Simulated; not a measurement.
# Formation energy of NiAs-type ThS

Method: LDA, scalar-relativistic; no spin polarisation; PAW, 420 eV, Γ-centred 10×10×4 mesh, 0.05 eV Gaussian smearing. The datasets are the program's generated set soft_2.

This is a trial structure; measured cells of the compound in the Crystallography Open Database are in space group Fm-3m (rock salt).

Symmetry: P6_3/mmc, No. 194, hexagonal system. Conventional cell: a = 3.629 Å, b = 3.629 Å, c = 7.892 Å, α = 90.00°, β = 90.00°, γ = 120.00°. Th (site symmetry -3m) has 6 S at 2.88 Å as nearest neighbours. S (site symmetry -6m2) is surrounded by 6 Th at 2.88 Å. (Shells end 15 % past the nearest neighbour.)

The elements were computed in their standard states with the same datasets, cutoff and functional (metals past bismuth relaxed, though not below 94.5 % of their measured volumes, the rest of the way estimated from pressure and bulk modulus). Absolute energies hang on the potentials; compare differences alone.

Energy of the relaxed cell (4 atoms, smearing extrapolated to zero): -27491.043 eV. Elements, in eV/atom: Th -12872.385, S -869.492.

Q: What is the formation energy?

A: [-27491.043 − (2 × -12872.385 + 2 × -869.492)] / 4 = -1.82 eV/atom, or -176 kJ per mole of atoms.

The value is for 0 K, without zero-point energy. Uncorrected semilocal values for oxides, chalcogenides and halides often miss by tenths of an eV an atom. A negative value shows stability against the elements alone, not against other compounds or structures.

A formal count (Th⁴⁺, S²⁻) leaves 2 electrons a formula unit beyond the anions' closed shells. They go into the bands above the anion p states, which fits the metal found.

Scalar-relativistic only: spin–orbit splittings of the heavy atoms' levels are missing.

Wall-clock times with 4 atoms in the input, where recorded: LDA fixed-volume relaxation (4 runs), 11 to 13 s each; LDA single point, 13 s. They ran on 4 threads of Arm Neoverse N1. Launch command: `dft run input.yaml --threads 4 --pin off --max-ram 4096MiB --backend cpu --events-out ev --progress --plain --runs-dir out`. This isn't a like-for-like benchmark. The hosts were shared, so the times are rough. The program was a development build.
